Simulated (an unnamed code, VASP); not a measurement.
## P: VASP beside the unnamed code

```
CELL_PARAMETERS angstrom
-2.83778 2.83778 1.96499
2.83778 -2.83778 1.96499
2.83778 2.83778 -1.96499
ATOMIC_POSITIONS crystal
P 0.00000 0.00000 0.00000
P 0.75000 0.25000 0.50000
P 0.37500 0.62500 0.75000
P 0.37500 0.12500 0.75000
P 0.37500 0.62500 0.25000
P 0.87500 0.62500 0.25000
```

Alike in both runs: task relaxation of cell and atoms; functional PBE; k mesh 6 × 6 × 6; occupations gaussian, width 0.1 eV; no spin polarisation.

|  | VASP | unnamed code |
| --- | --- | --- |
| version | VASP 6.6.1 | unnamed code |
| potentials or method | VASP PAW PBE potentials, release 64 (P) | scalar-relativistic, plane waves, PAW |
| plane-wave cutoff (eV) | 600 | 420 |
| valence electrons in the cell | 30 | 30 |

The unnamed code gave:

* gap on the k mesh at the Fermi level, each at its own relaxed structure (eV): none
* relaxed volume (Å³/atom): 15.22
* relaxed cell length with the largest relative difference (Å): 5.000
* energy change over the relaxation (meV/atom): -971

Q: What did VASP give for the same quantities?

A: gap on the k mesh at the Fermi level, each at its own relaxed structure (eV): none; relaxed volume (Å³/atom): 15.16; relaxed cell length with the largest relative difference (Å): 4.993; energy change over the relaxation (meV/atom): -952.

A gap of «none» marks a metal or a gap that the smearing closes.

Caveats: the volume moved by over 15 % (VASP).

Cost of the runs:

- unnamed code: 24 s of wall time on 1 thread of an Arm Neoverse V2, started by `dft run input.yaml --threads 1 --pin off --max-ram 2560MiB --backend cpu --events-out ev --progress --plain --runs-dir out`.

Each time is that of a single run on a shared host, so it is rough. The unnamed code's time covers its whole relaxation, of 10 steps. The unnamed code was a development build.
